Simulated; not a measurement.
ZnO built on the zincblende prototype, relaxed with r2SCAN. It is cubic, F-43m (No. 216); conventional cell a = 4.553 Å, 11.80 Å³ an atom. Zn is surrounded by 4 O at 1.97 Å; O is surrounded by 4 Zn at 1.97 Å.

The axes x, y and z are those of this cell:
```xyz
2
Lattice="0.0000 2.2764 2.2764 2.2764 0.0000 2.2764 2.2764 2.2764 0.0000" Properties=species:S:1:pos:R:3 pbc="T T T"
Zn    0.0000    0.0000    0.0000
O     1.1382    1.1382    1.1382
```

Unstrained: PBE gives a direct gap of 0.698 eV at Γ. With r2SCAN the gap is 1.129 eV and direct, at Γ. The HSE06 gap is direct at Γ: 2.406 eV. Meshes: PBE 10×10×10, r2SCAN 10×10×10, HSE06 6×6×6. Strains are changes of length per length, and xy shears are angles. After each strain the atoms were relaxed again with r2SCAN within the symmetry that the strain leaves, so tilts or polar shifts that break it weren't tested; points keep the names that they have in the unstrained zone. The calculation is spin-unpolarised, and the structure need not be a phase that has been made.

Problem. Apply xy shear, engineering strain (angle) +1.65 %. How far does the gap move, against the unstrained cell?

Solution. PBE: the gap goes from 0.698 to 0.681 eV (-0.017 eV); with r2SCAN the top three valence levels at Γ, degenerate before, become 1+1+1 from the top over 28 meV. r2SCAN: the gap goes from 1.129 to 1.113 eV (-0.016 eV). HSE06: the gap goes from 2.406 to 2.388 eV (-0.018 eV). The r2SCAN energy rises by 0.7 meV an atom.

Problem. Estimate what uniaxial -4.85 % along x, other directions held does to the gap.

Solution. PBE: the gap goes from 0.698 to 0.686 eV (-0.012 eV); with r2SCAN the top three valence levels at Γ, degenerate before, become 1+2 from the top over 128 meV. r2SCAN: the gap goes from 1.129 to 1.122 eV (-0.007 eV). HSE06: the gap goes from 2.406 to 2.434 eV (+0.028 eV). The r2SCAN energy rises by 15.6 meV an atom.

Problem. Apply biaxial +5.91 % in x and y, z held. How far does the gap move, against the unstrained cell?

Solution. PBE: the gap goes from 0.698 to 0.451 eV (-0.247 eV); with r2SCAN the top three valence levels at Γ, degenerate before, become 1+2 from the top over 129 meV. r2SCAN: the gap goes from 1.129 to 0.875 eV (-0.254 eV). HSE06: the gap goes from 2.406 to 2.063 eV (-0.343 eV). The r2SCAN energy rises by 71.2 meV an atom.

The meshes of the hybrids are coarse, so their gaps aren't converged to the digits shown.

The splittings at Γ are without spin-orbit coupling, which regroups them where it is of like size or larger.

Wall-clock times with 2 atoms in the input: PBE single point (4 runs), 1.2 to 2.3 s each; r2SCAN single point (4 runs), 2.6 to 4.1 s each; HSE06 single point (4 runs), 19 to 26 s each. They ran on 2 to 4 threads of Arm Neoverse V1 (where recorded). Launch command of the longest: `dft run input.yaml --threads 2 --pin off --max-ram 2211MiB --backend cpu --events-out ev --progress --plain --runs-dir out`. This isn't a like-for-like benchmark. Some hosts were shared with other jobs. The program was a development build.
